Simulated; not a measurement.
Method: DFT PBE, scalar-relativistic, plane waves, PAW. Cutoff 420 eV, Γ-centred meshes of about 0.25 Å⁻¹ or finer for metals and 0.3 Å⁻¹ for insulators (2π included), Gaussian smearing. No spin polarisation.

Temperature and zero-point effects are left out.

Two relaxed structures of Mg4S:

A.

```
Mg S
1.0
     3.50018    0.00000    0.00000
    -1.75009    3.03125    0.00000
     0.00000    0.00000   10.60363
Mg S
4 1
Cartesian
  0.0000 2.0208 1.5618
  1.7501 1.0104 9.0418
  1.7501 1.0104 4.0663
  0.0000 2.0208 6.5374
  0.0000 0.0000 0.0000
```

B.

```
Mg S
1.0
    -1.62769    1.62769   10.06672
     1.62769   -1.62769   10.06672
     1.62769    1.62769  -10.06672
Mg S
4 1
Direct
  0.42400 0.42400 0.00000
  0.80768 0.80768 0.00000
  0.19232 0.19232 0.00000
  0.57600 0.57600 0.00000
  0.00000 0.00000 0.00000
```

Problem. Which would you expect to be lower, and how large is the difference?

Solution. A is lower, by 110 meV/atom. A has space group P-3m1 (No. 164), 22.5 Å³/atom and no gap on its mesh; B has space group I4/mmm (No. 139), 21.3 Å³/atom and no gap. Counting Mg atoms around S (those within 1.25 times the shortest such distance or 1.15 times the sum of covalent radii), A has S 6 and B has S 8. The lower one is the more open, so pressure narrows the difference. Both come from trial cells of a structure search, whose lowest cell (P-3m1, 22.5 Å³/atom) lies 38 meV/atom below the lower of the two.

With atoms moved at random, A came back. B had no clear such test and can be a saddle point. Some structure types and database cells were kept out of the candidates from the start, so a known form may be missing.

Timing: 3 of the runs behind this (PBE cell relaxation; inputs of 5 to 10 atoms) took 85 s to 5.8 min of wall time each, on one thread of AMD EPYC (Zen 3). Launch command: `dft run input.yaml --threads 1 --pin off --max-ram 2560MiB --backend cpu --events-out ev --progress --plain --runs-dir out`. The hosts were shared, and the program was a development build.
